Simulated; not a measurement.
Cu, bcc: geometry optimisation

The calculation used DFT, BLYP, plane waves (420 eV) with PAW, scalar-relativistic. (PAW data from PBE, frozen cores regenerated.)

k-point mesh 15×15×15, Fermi-Dirac smearing 0.1 eV, no spin polarisation. Cell and atoms relax.

Starting structure:

```xyz
1
Lattice="-1.4346 1.4346 1.4346 1.4346 -1.4346 1.4346 1.4346 1.4346 -1.4346" Properties=species:S:1:pos:R:3 pbc="T T T"
Cu    0.0000    0.0000    0.0000
```

Q: What cell does the relaxation end in?

A: Im-3m with a = 2.944 Å; 12.76 Å³ per atom against 11.81 at the start (8.0 %).

Q: How much energy does the relaxation gain?

A: 29.1 meV per atom.

Timing: the BLYP relaxation behind this took 6.5 s of wall time on 2 threads (processor not recorded). The program was a development build.
